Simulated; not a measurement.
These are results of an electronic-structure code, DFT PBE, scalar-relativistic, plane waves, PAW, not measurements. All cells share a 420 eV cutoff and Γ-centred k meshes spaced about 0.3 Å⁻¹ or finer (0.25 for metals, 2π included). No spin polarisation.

All energies are static (0 K, no zero-point motion).

Two relaxed structures of B₆N:

1.

Space group R-3m:H (No. 166). a = 5.442 Å, b = 5.442 Å, c = 12.229 Å, α = 90.00°, β = 90.00°, γ = 120.00°
```csv
atom,site,symmetry,x,y,z
B,18h,.m,0.6451,0.8225,0.0259
B,18h,.m,0.2219,0.7781,0.7791
N,6c,3m,0.3333,0.6667,0.0396
```

2.

Space group P-1 (No. 2). a = 3.263 Å, b = 4.405 Å, c = 5.015 Å, α = 104.37°, β = 101.06°, γ = 98.25°
| atom | site | symmetry | x | y | z |
| --- | --- | --- | --- | --- | --- |
| B | 2i | 1 | 0.3967 | 0.4093 | 0.2112 |
| B | 2i | 1 | 0.1738 | 0.6507 | 0.9752 |
| B | 1d | -1 | 0.5000 | 0.0000 | 0.0000 |
| B | 1a | -1 | 0.0000 | 0.0000 | 0.0000 |
| N | 1h | -1 | 0.5000 | 0.5000 | 0.5000 |

Task: Which is lower in energy, and by how much?

Result: Cell 1 is lower, by 0.63 eV/atom. Cell 1 has space group R-3m (No. 166), 7.5 Å³/atom and no gap on its mesh; cell 2 has space group P-1 (No. 2), 9.6 Å³/atom and no gap. Counting B atoms around N (those within 1.25 times the shortest such distance or 1.15 times the sum of covalent radii), cell 1 has N 3 and cell 2 has N 2. Cell 1 holds B–B bonds in all directions (shortest 1.69 Å); cell 2 holds B–B nets (shortest 1.63 Å). The denser one is the lower, and pressure would at first widen the difference. In cell 1, B on its first site has 1 N at 1.48 Å and 5 B at 1.79–1.81 Å; around B on its second site lie 1 B at 1.69 Å and 5 B at 1.80–1.82 Å; N is surrounded by 3 B at 1.48 Å. In cell 2, around B on a site of symmetry 1 lie 1 N at 1.36 Å and 5 B at 1.84–1.98 Å; B on a second site of symmetry 1 is surrounded by 3 B at 1.70–1.72 Å and 3 B at 1.84–1.89 Å; N has 2 B at 1.36 Å; 2 more sites not described. Both come from trial cells of a structure search.

Trial moments fell under 0.15 μB along the way in R-3m and P-1; another start might hold them. With atoms moved at random, cell 1 came back. Cell 2 had no clear such test and can be a saddle point.

Wall-clock times, where recorded: PBE single point (4 runs, 7 to 14 atoms), 39 to 67 s each on one thread; PBE cell relaxation (2 runs, 7 to 14 atoms), 68 s to 6 min each on one thread; PBE phonon run, 16 min on 3 threads. They ran on Intel Xeon at 2.5 GHz (Skylake/Cascade Lake). Launch command of the longest: `dft run input.yaml --threads 3 --pin off --max-ram 7680MiB --backend cpu --events-out ev --progress --plain --runs-dir out`. This isn't a like-for-like benchmark. The hosts were shared, so the times are rough. The program was a development build.
